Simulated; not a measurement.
Level of theory: DFT, r²SCAN, scalar-relativistic, collinear spin; plane waves to 500 eV with PAW datasets, 10×10×10 k-mesh, Gaussian smearing of 0.05 eV. The datasets are the program's generated set soft_2.

A crystal of composition XS, relaxed at this level of theory, gives this pattern between 10° and 80°.

Cu Kα1 powder pattern (kinematic, no thermal factors).
| 2θ (°) | relative intensity |
| --- | --- |
| 26.26 | 77 |
| 30.41 | 100 |
| 43.55 | 74 |
| 51.57 | 39 |
| 54.04 | 26 |
| 63.28 | 12 |
| 69.73 | 16 |
| 71.82 | 33 |
| 79.96 | 24 |

Which lattice and cell does the pattern come from?

Cubic, space group Fm-3m (No. 225), a = 5.873 Å, b = 5.873 Å, c = 5.873 Å, α = 90.00°, β = 90.00°, γ = 90.00°. The line positions fix the lattice at most, not the space group, and lines under 1 % of the strongest aren't listed; this is the group of the computed cell.

A compound XS has these computed properties.

```yaml
Band_gap: zero (metallic)
Density_of_states_at_the_Fermi_level: about 0.2 states/(eV·atom)
Magnetic_state: ferromagnetic
Site_spin_moments: X 6.79; S -0.07 μB
Spin_moment_of_the_cell: 6.99 μB
Bader_charges: X 1.48; S -1.48 e
f_electrons_orthogonalised_atomic_orbitals: X 6.89
Formation_energy_from_the_elements_0_K_uncorrected: -2.48 eV/atom
Bulk_modulus_Birch–Murnaghan: 54 GPa
Pressure_derivative_B0′: 4.1
```

Sites: X on 4b, S on 4a.

Which element is X?
A. Tb
B. Sm
C. Eu
D. Pm

C. X is Eu, so the compound is EuS.

The compound is reported in the structure type of the start.

Semilocal functionals without a Hubbard U often give a metal, as here, for f-electron compounds that are insulators. These numbers lack spin–orbit coupling. The run wasn't fully tested for a lower electronic state. Site moments are of spin, integrated over atomic spheres.

Time and hardware: 6 of the runs behind this (inputs of 2 atoms) needed 11 to 24 s of wall time each (median 13 s), on 2 threads of Arm Neoverse V2. Launch command: `dft run input.yaml --threads 2 --pin off --max-ram 2662MiB --backend cpu --events-out ev --progress --plain --runs-dir out`. The hosts were shared, so the times are rough. The program was a development build.
